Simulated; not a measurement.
# LaCoAsO: the cost of one run

Program: an electronic-structure code. Level of theory: DFT PBE+U (U_eff = 3.3 eV on Co 3d), scalar-relativistic, plane waves, PAW. These are calculated values, not measurements.

These runs use a low cutoff (300 eV) and a coarse mesh on purpose, to show what cheap settings give: their numbers aren't properties of the material.

**1. Starting point**

It takes space group P4/nmm (No. 129, tetragonal). The conventional cell has a = 4.123 Å, b = 4.123 Å, c = 8.230 Å, α = 90.00°, β = 90.00°, γ = 90.00°. La (site symmetry 4mm) has 4 O at 2.39 Å as nearest neighbours. Around Co (site symmetry -4m2) lie 4 As at 2.33 Å. As (site symmetry 4mm) is surrounded by 4 Co at 2.33 Å. O (site symmetry -4m2) is surrounded by 4 La at 2.39 Å.

Coordinates:

```xyz
8
Lattice="4.1234 0.0000 0.0000 0.0000 4.1234 0.0000 0.0000 0.0000 8.2302" Properties=species:S:1:pos:R:3 pbc="T T T"
La    0.0000    2.0617    7.0230
La    2.0617    0.0000    1.2072
Co    0.0000    0.0000    4.1151
Co    2.0617    2.0617    4.1151
As    0.0000    2.0617    3.0267
As    2.0617    0.0000    5.2034
O     0.0000    0.0000    0.0000
O     2.0617    2.0617    0.0000
```

This cell comes from an earlier session at PBE+U (U_eff = 3.3 eV on Co 3d): 17.491 Å³/atom at 0.00 GPa, on a 4×4×2 mesh.

Volume factors to run: 0.980, 1.020, 0.960, 1.040.

**2. At 0.980 of the relaxed volume**

input.yaml

```yaml
crystal:
  lattice:
    - [4.0957001424, 0.0, 0.0]
    - [0.0, 4.0957001424, 0.0]
    - [0.0, 0.0, 8.1749267186]
  atoms:
    - { symbol: La, position: [0.0, 0.5, 0.8533192166] }
    - { symbol: La, position: [0.5, 0.0, 0.1466807834] }
    - { symbol: Co, position: [0.0, 0.0, 0.5], spin: 0.9 }
    - { symbol: Co, position: [0.5, 0.5, 0.5], spin: 0.9 }
    - { symbol: As, position: [0.0, 0.5, 0.3677610287] }
    - { symbol: As, position: [0.5, 0.0, 0.6322389713] }
    - { symbol: O, position: [0.0, 0.0, 0.0] }
    - { symbol: O, position: [0.5, 0.5, 0.0] }
basis:
  ecutwfc: 300
  ecutrho_ratio: 4
kpoints:
  mp_grid: { grid: [4, 4, 2] }
hamiltonian:
  xc: pbe
  hubbard:
    sites:
      - { species: Co, l: d, u_eff: 3.3, starting_ns: start.occupation_matrices }
    ns_hold: { iters: 6 }
scf:
  occupations: { method: gaussian, width: 0.05 }
  lower_state_search: "off"
output:
  forces: true
  stress: true
  eigenvalues: true
  populations: true
magnetization:
  spin_polarized: true
relax:
  f_tol: 0.01
  max_steps: 40
  cell: { stress_tol: 0.1, fix: [volume] }
```

start.occupation_matrices holds the open shells' occupation matrices from the neighbouring geometry.

On the command line:

```console
$ dft run input.yaml --threads 2 --pin off --max-ram 5120MiB --backend cpu --events-out ev --progress --plain --runs-dir out
```

Q: Estimate wall time and peak memory on 2 threads of AMD EPYC 7R43 (Zen 3), shared host.

About 45 s, with a peak of 0.63 GiB.
